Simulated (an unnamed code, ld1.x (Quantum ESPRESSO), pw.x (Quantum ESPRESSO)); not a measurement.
**From atom to crystal: ultrasoft potential for B**

boron (B), ultrasoft, made with ld1.x (Quantum ESPRESSO) 7.5 (PBE, scalar-relativistic). Core [He], reference 2s2 2p1. Waves: 2s (bound): rcut 1.00, rcutus 1.30 bohr; 2s channel at 0.75 Ry: rcut 1.00, rcutus 1.30 bohr; 2p (bound): rcut 3.90, rcutus 4.20 bohr; 2p channel at 2.65 Ry: rcut 3.90, rcutus 4.20 bohr; 3d channel at 0.05 Ry: rcut 2.75, rcutus 3.40 bohr; 3d channel at 1.9 Ry: rcut 2.75, rcutus 3.40 bohr. Local part: all-electron potential smoothed inside 1.80 bohr (lloc = -1). Core correction: Bessel-smoothed model core inside 0.70 bohr. Augmentation charge: PSQ, radius 1.00 bohr.

Atomic tests: cutoffs needed: 15 Ry and 21 Ry (the cutoffs (Ry, on a coarse ladder) from which the occupation-weighted sum of valence levels, in a spherical-Bessel basis at the reference potential, stays within 10 and 1 mRy of its value at 400 Ry); ghost test: no extra level below or beside the all-electron valence levels (s, p, d, f tested) (spherical-Bessel basis up to 400 Ry, 20 bohr box); configuration tests: 2 of 7 tests not solved or not reliable.

Crystal test: fcc B in pw.x 7.5, no spin, 18³ k-points, Fermi–Dirac smearing 0.01 Ry, cutoffs 40/560 Ry. The reference is all-electron LAPW (unnamed code) with the same functional, mesh and smearing; V0 and B0 come from Birch–Murnaghan fits to the pressures at five volumes. Errors are pseudo minus all-electron; Δ is the rms difference of the E(V) curves that follow from these fits, minima aligned, over ±6 % about the mean V0. Mesh and smearing are coarse, so the numbers serve the comparison and aren't converged zero-temperature values; the lattice is a test structure that the element need not adopt.

```tsv
V (Å³/atom)	P all-electron (GPa)	P pseudo (GPa)
5.603	14.83	361.15
5.751	6.76	321.62
5.898	-0.40	285.68
6.045	-6.74	253.21
6.193	-12.37	224.75
```

All-electron: a0 = 2.867 Å (V0 = 5.89 Å³/atom), B0 = 270.8 GPa.

Pseudopotential: converged, but broken (pressure over 100 GPa off). The pressure does not cross zero within the volumes sampled, so no fit is given. The largest radius (4.20 bohr) exceeds half the bond length (1.92 bohr), so the spheres overlap, which is one possible source of error among others. Atomic configuration tests: 2 of 7 tests not solved or not reliable. A pressure error of this size marks a broken potential; the numbers have no physical meaning.

Problem. At the middle volume, how do free energy and pressure move when the wave cutoff is lowered (ecutrho held at 560 Ry)?

Solution.

```json
{"cutoff (Ry)": "18", "shift of F (meV/atom)": "+21.7", "shift of P (GPa)": "-2.37"}
{"cutoff (Ry)": "24", "shift of F (meV/atom)": "+2.2", "shift of P (GPa)": "-0.38"}
{"cutoff (Ry)": "32", "shift of F (meV/atom)": "+0.6", "shift of P (GPa)": "-0.13"}
```

The run at the middle volume (195 k-points, 13 iterations) took about 8.4 s on one core of a shared host (Neoverse-V2, 96 threads, 742 GiB, load 41).
